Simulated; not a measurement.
Free-standing sheet of SnSe2 (a trial structure of the 1T type), relaxed with PBE+D3(BJ):

```
CELL_PARAMETERS angstrom
3.82473 0.00000 0.00000
-1.91237 3.31232 0.00000
0.00000 0.00000 32.00000
ATOMIC_POSITIONS crystal
Sn 0.00000 0.00000 0.50000
Se 0.33333 0.66667 0.55002
Se 0.66667 0.33333 0.44998
```

Method: DFT PBE+D3(BJ), scalar-relativistic, plane waves, PAW. Settings: cutoff 420 eV, Γ-centred mesh 9×9×1 on the computed 3-atom cell, Gaussian smearing of 0.02 eV; no spin polarisation. The sheet is isolated along c (Coulomb cut-off).

```json
{"Band gap on the sampled k points": "0.76 eV", "Least direct gap": "1.12 eV", "Ionisation potential from the Kohn-Sham band edge": "5.96 eV", "Electron affinity from the Kohn-Sham band edge": "5.19 eV"}
```

(1) What does r2SCAN give at the same atoms (9×9×1 mesh, 500 eV)?

Results:

(1) Band gap on the sampled k points 1.04 eV; least direct gap 1.40 eV; ionisation potential from the Kohn-Sham band edge 6.28 eV; electron affinity from the Kohn-Sham band edge 5.24 eV.

Wall time of the runs with 3 atoms in the input: r2SCAN single point, 51 s; PBE+D3(BJ) single point, 95 s. They ran on one thread (processor not recorded). This isn't a like-for-like benchmark. The program was a development build.
